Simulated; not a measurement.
Level of theory: DFT PBE, scalar-relativistic, plane waves, PAW. All cells share a 420 eV cutoff and Γ-centred k meshes spaced at most about 0.3 Å⁻¹ (about 0.25 or finer for metals, 2π included). No spin polarisation.

These are static total energies at zero pressure.

Task: Which of these relaxed structures of La₂Zr₂O is the lowest in energy?
A.

```xyz
5
Lattice="5.6762 0.0000 0.0000 -2.8381 4.9158 0.0000 0.0000 0.0000 6.8072" Properties=species:S:1:pos:R:3 pbc="T T T"
La    0.0000    3.2772    3.4036
La    2.8381    1.6386    3.4036
Zr    0.0000    0.0000    4.8674
Zr    0.0000    0.0000    1.9397
O     0.0000    0.0000    0.0000
```

B.

```xyz
5
Lattice="3.4145 0.0000 0.0000 -1.7073 2.9571 0.0000 0.0000 0.0000 11.7212" Properties=species:S:1:pos:R:3 pbc="T T T"
La    1.7073    0.9857    7.5715
La    0.0000    1.9714    4.1497
Zr    1.7073    0.9857    1.2079
Zr    0.0000    1.9714   10.5133
O     0.0000    0.0000    0.0000
```

Result: B. The other, A, lies 0.64 eV/atom higher. Forms: B P-3m1; A P6/mmm. Counting La or Zr atoms around O (for each partner element, those within 1.25 times its shortest distance or 1.15 times the sum of covalent radii, where it is the nearest in units of that sum or under 1.3): B has O 6; A has O 2. Both come from invented guesses.

Cells relaxed within their symmetry can be saddle points. Some candidate types were left out of the draw beforehand, so a known form may be missing.
